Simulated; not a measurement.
**O started in the widest void in cubic perovskite KTaO3, 41 atoms, charge −1**

All numbers come from an electronic-structure code (PAW, plane waves, no spin–orbit coupling) at the single k point (¼, ¼, ¼) without its symmetry partners. The atoms were relaxed with PBEsol in a fixed cell; other functionals are single points on those atoms unless said otherwise. The valence top and gap of the host come from its small cell on a dense mesh, with the band extrema sought between the mesh points, lined up by the mean potential, PBEsol gap 2.13 eV, HSE06 gap 3.59 eV. The charge correction uses an assumed dielectric constant of 200.

Cell: a = 7.971 Å, b = 7.971 Å, c = 7.971 Å, α = 90.00°, β = 90.00°, γ = 90.00°.

Nearest atoms after relaxation, from the placed atom (for vacancies from the middle of the vacant sites): O at 1.90 Å, Ta at 2.03 Å, Ta at 2.16 Å, O at 2.40 Å, K at 2.41 Å, O at 2.41 Å, K at 2.41 Å, O at 2.92 Å.

Chemical potentials μ are those of reference phases of the elements at zero temperature by the same functional (the usual solids, diamond for C, grey Sn, and the molecules H2, N2, O2, F2, Cl2, Br2 and S8).

```tsv
functional	E(defect) − E(host) − Σ nμ + q·E_VBM (eV)	monopole (eV)	alignment (eV)	formation energy at E_F = VBM (eV)	moment (μB)	wall time, shared host
PBEsol	4.10	0.01	-0.02	4.09	1.0	93 s on 7 threads of Neoverse-V2 (relaxation)
```

(1) Estimate the formation energy and moment that HSE06 gives on these atoms.

(2) How does the monopole term follow by hand for this cubic cell?

HSE06 one-electron levels near the gap (the ten most localised at most), from the host's valence top, not corrected for the charge's images:

| level (eV) | spin | filling | atoms sharing it | element of the atom with most weight |
| --- | --- | --- | --- | --- |
| -0.29 | up | 1.00 | 8.2 | O |
| -0.26 | up | 1.00 | 13.9 | spread |
| -0.25 | down | 1.00 | 13.0 | spread |
| -0.13 | down | 1.00 | 10.7 | O |
| -0.08 | up | 1.00 | 9.7 | O |
| -0.05 | down | 1.00 | 9.3 | O |
| -0.03 | down | 1.00 | 12.4 | spread |
| 0.28 | up | 1.00 | 7.3 | O |
| 0.45 | down | 1.00 | 6.8 | O |
| 0.81 | up | 1.00 | 5.4 | O |

All elements are taken at their own reference at once; growth conditions shift these energies, within the limits that competing phases set.

The ideal cubic host may itself distort, and that gain is in these energies.

One k point and a cell of this size can leave errors of several tenths of an eV in such numbers.

## Answers

(1) 5.68 eV at E_F = VBM (5.69 eV before the monopole term 0.01 eV and the alignment -0.02 eV), moment 1.0 μB.

(2) q²·α·e²/(4πε₀)/(2εL) with the Madelung constant α = 2.837 and e²/4πε₀ = 14.40 eV·Å: 1 × 2.837 × 14.40 / (2 × 200 × 7.971) = 0.01 eV.
